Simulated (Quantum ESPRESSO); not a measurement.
# Cd K ELNES/XANES of CdS (Greenockite, P6_3mc) from DFT, part 2 of 4

What does one-electron theory with a core hole give for the Cd K edge of CdS (Greenockite, P6_3mc)?

Quantum ESPRESSO 7.5; X-ray absorption near-edge structure, plane-wave PAW PBE, one-electron final states by a Lanczos continued fraction.

So far. Step 2 (Ground state of the crystal): The mesh shows a gap of 1.19 eV, so the hole is first treated in a charged cell, without the excited electron. Step 3 (Spectrum without a core hole, Cd atom 1): Main maxima below 30 eV (height): 16.9 eV (1.16) and 26.8 eV (1.19). A K edge sees empty p states on the absorber.

The database entry behind the starting cell differs from later determinations by our own check (about 0.35 % long), so it need not match the best structure at ambient conditions.

**5. The atom with a core hole**

Level of this step: all-electron atom with a core hole and its PAW potential, PBE, scalar-relativistic (Quantum ESPRESSO).

The frozen core must hold the hole, so the absorber gets a data set of its own.

Contents of Cd.pbe-n-kjpaw-1sch.ld1.in:

```
&input
   title='Cd', zed=48., rel=1, iswitch=3, dft='PBE',
   config='1s1 2s2 2p6 3s2 3p6 3d10 4s2 4p6 5s2 5p1 4d10'
/
&inputp
   file_pseudopw='Cd.pbe-n-kjpaw-1sch.UPF', author='',
   lpaw=.true.,
   pseudotype=3,
   lloc=-1,
   rcloc=2.4,
   which_augfun='PSQ',
   rmatch_augfun_nc=.true.,
   nlcc=.true.,
   new_core_ps=.true.,
   rcore=1.8,
   tm=.true.,
   zval=13,
   lgipaw_reconstruction=.true., use_paw_as_gipaw=.true.
/
6
5S  1  0  2.00  0.00  1.60  2.30  0.0
5S  1  0  0.00  6.00  1.60  2.30  0.0
5P  2  1  1.00  0.00  1.60  2.30  0.0
5P  2  1  0.00  8.00  1.60  2.30  0.0
4D  3  2  10.00  0.00  0.75  1.80  0.0
4D  3  2  0.00  4.30  0.75  1.80  0.0
```

Run with:

```bash
$ ld1.x < Cd.pbe-n-kjpaw-1sch.ld1.in > Cd.pbe-n-kjpaw-1sch.ld1.out
```

Output:

```text
     [... banner and references ...]
PAW data will be used for GIPAW calculation
     --------------------------- All-electron run ----------------------------

     Cd
     scalar relativistic calculation

     atomic number is 48.00
     dft =PBE   lsd =0 sic =0 latt =0  beta=0.20 tr2=1.0E-14
     Exchange-correlation= PBE
                           (   1   4   3   4   0   0   0)
     mesh =1239 r(mesh) =  99.86297 a.u. xmin = -7.00 dx = 0.01250
     1 Ry =  13.60569312 eV, c = 137.03599908

     n l     nl                  e(Ry)          e(Ha)          e(eV)
     1 0     1S 1( 1.00)     -1995.7043      -997.8521    -27152.9399
     2 0     2S 1( 2.00)      -301.4477      -150.7239     -4101.4052
     2 1     2P 1( 6.00)      -273.6151      -136.8075     -3722.7230
[...]
3 2     3D 1(10.00)       -31.8918       -15.9459      -433.9102
[...]
4 2     4D 1(10.00)        -1.3831        -0.6916       -18.8186

     final scf error:  4.3E-15 reached in  38 iterations

     Etot =   -9217.647528 Ry,   -4608.823764 Ha, -125412.483581 eV

     Ekin =    9529.652154 Ry,    4764.826077 Ha,  129657.522770 eV
     Encl =  -22746.473722 Ry,  -11373.236861 Ha, -309481.541091 eV
     Eh   =    4276.380839 Ry,    2138.190419 Ha,   58183.125370 eV
     Exc  =    -277.206798 Ry,    -138.603399 Ha,   -3771.590629 eV

     normalization and overlap integrals

     s(1S/1S) =  1.000000  <r> =   0.0302  <r2> =    0.0012  r(max) =   0.0196
     s(1S/2S) = -0.012345
     s(1S/3S) = -0.005146
     s(1S/4S) = -0.002262
[...]
s(2S/2S) =  1.000000  <r> =   0.1297  <r2> =    0.0198  r(max) =   0.1098
[...]
s(2P/2P) =  1.000000  <r> =   0.1124  <r2> =    0.0154  r(max) =   0.0877
[...]
Encl =  -22746.473722 Ry,  -11373.236861 Ha, -309481.541091 eV
     Eh   =    4276.380839 Ry,    2138.190419 Ha,   58183.125370 eV
     Exc  =    -277.206798 Ry,    -138.603399 Ha,   -3771.590629 eV

     normalization and overlap integrals

[...]
s(3S/5S) = -0.000259
[...]
s(3P/5P) = -0.000156
     s(3D/3D) =  1.000000  <r> =   0.3241  <r2> =    0.1248  r(max) =   0.2570
     s(3D/4D) = -0.000476
     s(4S/4S) =  1.000000  <r> =   0.8538  <r2> =    0.8255  r(max) =   0.7721
     s(4S/5S) = -0.000158
     s(4P/4P) =  1.000000  <r> =   0.9229  <r2> =    0.9747  r(max) =   0.8218
     s(4P/5P) = -0.000094
     s(5S/5S) =  1.000000  <r> =   2.6324  <r2> =    7.9691  r(max) =   2.1789
     s(5P/5P) =  1.000000  <r> =   3.7377  <r2> =   16.6020  r(max) =   2.8685
     s(4D/4D) =  1.000000  <r> =   1.1802  <r2> =    1.6750  r(max) =   0.9313

     ------------------------ End of All-electron run ------------------------

     ---------------------- Testing the pseudopotential ----------------------

     Cd
     scalar relativistic calculation

     atomic number is 48.00   valence charge is 13.00
     dft = SLA  PW   PBX  PBC   lsd =0 sic =0 latt =0  beta=0.20 tr2=1.0E-14
     mesh =1239 r(mesh) =  99.86297 xmin = -7.00 dx = 0.01250

     n l     nl             e AE (Ry)        e PS (Ry)    De AE-PS (Ry)
     1 0     5S   1( 2.00)       -0.59432       -0.59432        0.00000
     2 1     5P   1( 1.00)       -0.18689       -0.18689        0.00000
     3 2     4D   1(10.00)       -1.38314       -1.38314        0.00000

     eps = 5.7E-16  iter =  3

     Etot =   -9217.647528 Ry,   -4608.823764 Ha, -125412.483581 eV
     Etotps =  -368.922379 Ry,    -184.461189 Ha,   -5019.444674 eV

     Ekin =     221.171116 Ry,     110.585558 Ha,    3009.186338 eV
     Encl =    -416.146657 Ry,    -208.073328 Ha,   -5661.963708 eV
     Ehrt =     103.259958 Ry,      51.629979 Ha,    1404.923305 eV
     Ecxc =    -277.206797 Ry,    -138.603398 Ha,   -3771.590608 eV
     (Ecc =      -5.006028 Ry,      -2.503014 Ha,     -68.110485 eV)

     ---------------------- End of pseudopotential test ----------------------
```

It took 0.96 s on 1 MPI rank of Intel Xeon Platinum 8488C (Sapphire Rapids), shared host; peak memory 0.13 GiB.

Removing the core electron and adding it to the valence shell costs the free atom 26820.1 eV.

**6. Supercell with FCH, Cd atom 1**

The holes are 7.2 Å apart. The excited electron is left out and a uniform background balances the charge.

Contents of scf.in:

```
&control
   calculation='scf', prefix='x', pseudo_dir='../pp', outdir='tmp', tprnfor=.true.
/
&system
   ibrav=0, nat=12, ntyp=3, nbnd=58
   ecutwfc=40, ecutrho=560
   occupations='fixed'
   tot_charge=1
/
&electrons
   conv_thr=1.2e-07, electron_maxstep=120
   mixing_beta=0.5
/
ATOMIC_SPECIES
Cd0 1.0 Cd.pbe-n-kjpaw-1sch.UPF
Cd 1.0 Cd.pbe-n-kjpaw.UPF
S 1.0 S.pbe-nl-kjpaw.UPF
CELL_PARAMETERS angstrom
  0.00000000 -7.18801085 0.00000000
  6.22500000 -3.59400543 0.00000000
  -2.07500000 3.59400543 6.73700000
ATOMIC_POSITIONS crystal
Cd0  0.83333333 0.50000000 0.50000000
Cd   0.16666667 0.83333333 0.50000000
Cd   0.50000000 0.16666667 0.50000000
Cd   0.66666667 0.00000000 0.00000000
Cd   0.00000000 0.33333333 0.00000000
Cd   0.33333333 0.66666667 0.00000000
S    0.95833333 0.62500000 0.87500000
S    0.29166667 0.95833333 0.87500000
S    0.62500000 0.29166667 0.87500000
S    0.79166667 0.12500000 0.37500000
S    0.12500000 0.45833333 0.37500000
S    0.45833333 0.79166667 0.37500000
K_POINTS automatic
3 3 3 0 0 0
```

Run with:

```bash
$ OMP_NUM_THREADS=1 mpirun --oversubscribe --bind-to none -np 4 pw.x -nk 4 -in scf.in > scf.out
```

Output:

```text
     [... banner and references ...]
[banner, memory and clock lines left out]
using ibrav=0 with symmetry is DISCOURAGED, use correct ibrav instead

     G-vector sticks info

     bravais-lattice index     =            0
     lattice parameter (alat)  =      13.5834  a.u.
     unit-cell volume          =    2034.2823 (a.u.)^3
     number of atoms/cell      =           12
     number of atomic types    =            3
     number of electrons       =       108.00
     number of Kohn-Sham states=           58
     kinetic-energy cutoff     =      40.0000  Ry
     charge density cutoff     =     560.0000  Ry
     scf convergence threshold =      1.2E-07
     mixing beta               =       0.5000
     number of iterations used =            8  plain     mixing
     Exchange-correlation= SLA  PW   PBX  PBC
                           (   1   4   3   4   0   0   0)

     celldm(1)=  13.583372  celldm(2)=   0.000000  celldm(3)=   0.000000
     celldm(4)=   0.000000  celldm(5)=   0.000000  celldm(6)=   0.000000

     crystal axes: (cart. coord. in units of alat)
               a(1) = (   0.000000  -1.000000   0.000000 )
               a(2) = (   0.866025  -0.500000   0.000000 )
               a(3) = (  -0.288675   0.500000   0.937255 )

     reciprocal axes: (cart. coord. in units 2 pi/alat)
               b(1) = ( -0.577350 -1.000000  0.355648 )
               b(2) = (  1.154701  0.000000  0.355648 )
               b(3) = (  0.000000  0.000000  1.066945 )

     PseudoPot. #1 for Cd:     Pseudo is Projector augmented-wave + core cor, Zval = 13.0

     PseudoPot. #2 for Cd:     Pseudo is Projector augmented-wave + core cor, Zval = 12.0

     ../pp/S.pbe-nl-kjpaw.UPF
[...]
iteration # 11     ecut=    40.00 Ry     beta= 0.50
     Davidson diagonalization with overlap
     ethr =  2.43E-09,  avg # of iterations =  3.3

     End of self-consistent calculation

          k = 0.0000 0.0000 0.0000 (  8707 PWs)   bands (ev):

    -8.7286  -8.7261  -8.7261  -8.5188  -8.5188  -6.9746  -6.2686  -6.2686
    -6.2336  -6.0698  -5.9434  -1.9589  -1.9589  -1.9452  -1.8158  -1.8157
    -1.8052  -1.7657  -1.7657  -1.7283  -1.7283  -1.6300  -1.6300  -1.6047
    -1.6047  -1.5326  -1.4867  -1.4378  -1.4378  -1.4242  -1.4242  -1.2760
    -1.2603  -1.2603  -1.0079  -0.9174   0.4552   1.2819   1.6007   1.7323
     1.7323   2.6002   2.6002   3.4985   3.4985   3.7890   4.1380   4.1380
     4.4264   4.5676   4.5676   5.4200   5.5214   5.5214   6.4540   8.1423
     9.3155  10.0473

     [... bands of 5 further k-points ...]

     highest occupied, lowest unoccupied level (ev):     5.5214    6.4540

!    total energy              =   -2676.95934846 Ry
     total all-electron energy =    -69956.038403 Ry
     estimated scf accuracy    <       0.00000001 Ry

     The total energy is the sum of the following terms:
     one-electron contribution =    -235.47166214 Ry
     hartree contribution      =     205.61178176 Ry
     xc contribution           =    -167.97306721 Ry
     ewald contribution        =    -520.31858081 Ry
     one-center paw contrib.   =   -1958.80782005 Ry

     convergence has been achieved in  11 iterations

     Forces acting on atoms (cartesian axes, Ry/au):

     atom    1 type  1   force =     0.00000000    0.00000000   -0.00048742
     atom    2 type  2   force =     0.00000000    0.00000000    0.01160530
     atom    3 type  2   force =     0.00000000    0.00000000    0.01041056
[...]
atom   11 type  3   force =     0.00113063    0.01516458    0.00651545
     atom   12 type  3   force =    -0.01369822   -0.00660313    0.00651545

     Total force =     0.044791     Total SCF correction =     0.000143

     XML data file, charge density, pseudopotentials, collected wavefunctions
```

The job ended after 64 s (4 MPI ranks; peak memory 0.65 GiB).

Energy with the hole: -951800.391 eV, cores included.

[end of part 2 of 4]

[Banner, clock and machine lines of the logs are left out without a mark of their own.]

[Logs are printed without paths, hosts, clocks, repeated set-up lines and the standing remarks that a program may print on its own settings, such as how far it seeks lower states.]

[Hosts, paths, dates, database ids (printed as entryN), source tags and the programs' standing remarks are cut or masked in the printed files.]

[Lists of maxima count a maximum above −3 eV only where it reaches 4 % of the highest in the window and stands out from its surroundings by 2 % of it (1.5 % where it reaches 55 %); shoulders and weaker maxima are passed over, and of the rest the first, up to two pre-edge ones and the few strongest are named.]
